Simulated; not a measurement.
Theory: DFT PBE, scalar-relativistic, plane waves, PAW. Settings: cutoff 420 eV, Γ-centred meshes spaced at most about 0.3 Å⁻¹, and about 0.25 Å⁻¹ or finer for metals (2π included), Gaussian smearing. No spin polarisation.

These are static total energies at zero pressure.

Compare these two cells of Ir₂Ru, each relaxed at this level.

A.

```
Ru Ir
1.0
     2.72052    0.00000    0.00000
    -1.36026    2.35604    0.00000
     0.00000    0.00000    6.67436
Ru Ir
1 2
Cartesian
  0.0000 0.0000 0.0000
  0.0000 1.5707 4.4851
  1.3603 0.7853 2.1893
```

B.

```
Ru Ir
1.0
     2.74177    0.00000    0.00000
    -1.37088    2.37444    0.00000
     0.00000    0.00000   13.15829
Ru Ir
2 4
Direct
  0.33333 0.66667 0.25000
  0.66667 0.33333 0.75000
  0.33333 0.66667 0.91411
  0.33333 0.66667 0.58589
  0.66667 0.33333 0.08589
  0.66667 0.33333 0.41411
```

Question: Which form is favoured at zero pressure, and by what margin per atom?

Answer: A is lower, by 11 meV/atom. A has Ru and Ir ordered on fcc sites, space group P-3m1 (No. 164), 14.3 Å³/atom and no gap on its mesh; B has the 2H molybdenite type, space group P6_3/mmc (No. 194), 14.3 Å³/atom and no gap. Counting all near atoms (those within 1.25 times the shortest distance at each site), A and B both have Ru 12, Ir 12. Both come from invented guesses. Shaken at random and relaxed again, A came back. Shaken at random and relaxed again, B came back. Checks on A: no imaginary mode at Γ (other wave vectors untested). Checks on B: no imaginary mode at Γ (other wave vectors untested).

For metals, differences of a few meV/atom aren't resolved. Spin–orbit coupling, which can matter for Ir, is left out.
